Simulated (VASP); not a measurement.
Input of a VASP 6.6.1 run:

The input INCAR:

```
SYSTEM = Si2HC2
ALGO     = Fast           ! electronic algorithm
EDIFF    = 1E-7           ! SCF threshold, eV
ENCUT    = 450            ! plane-wave cutoff, eV
GGA      = PE             ! functional
ISIF     = 2              ! what is computed and relaxed
ISMEAR   = 0              ! smearing method
LASPH    = .True.         ! aspherical terms in the spheres
LCHARG   = .False.        ! write CHGCAR
LREAL    = .False.        ! projectors in reciprocal space
LWAVE    = .False.        ! write WAVECAR
NELM     = 60             ! most SCF steps
PREC     = Accurate       ! precision mode
SIGMA    = 0.05           ! smearing width, eV
```

KPOINTS

```
k-points
0
Gamma
  8 8 1
  0 0 0
```

File POSCAR:

```
Si2HC2
1.0
    3.0800000000      0.0000000000      0.0000000000
   -1.5400000000      2.6673580000      0.0000000000
    0.0000000000      0.0000000000     23.7900000000
C Si H
4 4 2
Direct
    0.0000000000      1.0000000000      0.3199290000
    0.3333330000      0.6666670000      0.4246750000
    0.6666670000      0.3333330000      0.5314490000
    0.3333330000      0.6666670000      0.6377620000
    0.3333330000      0.6666670000      0.3450340000
    0.6666670000      0.3333330000      0.4515300000
    0.3333330000      0.6666670000      0.5580230000
    0.0000000000      1.0000000000      0.6639060000
    0.0000000000      1.0000000000      0.7211271744
    0.0000000000      1.0000000000      0.2734260000
```

Potentials or basis: VASP PAW PBE potentials, release 64 (C, Si, H).

Run with:

```console
$ cat potpaw_PBE.64/C/POTCAR potpaw_PBE.64/Si/POTCAR potpaw_PBE.64/H/POTCAR > POTCAR
$ mpirun -np 1 vasp_std > vasp.out
```

Question: What does it give for the largest force?

Answer: 3.126 eV/Å.

Question: Predict the band gap on the k mesh.

Answer: 2.50 eV, indirect (least direct gap 3.50 eV).

Forces in eV/Å, atoms in the order of the input:
```
C    0.000  0.000 -0.009
C    0.000  0.000 -0.011
C    0.000  0.000 -0.005
C    0.000  0.000 -0.058
Si   0.000  0.000  0.008
Si   0.000  0.000  0.013
Si   0.000  0.000  0.023
Si   0.000  0.000 -3.078
H    0.000  0.000  3.126
H    0.000  0.000 -0.011
```

 PBE gaps usually lie below the measured ones, often by a third to a half.

Timing: the PBE single point behind this (10 atoms in its input) took 48 s on one MPI rank of Intel Xeon Platinum 8488C (Sapphire Rapids). The host was shared, so the time is rough.
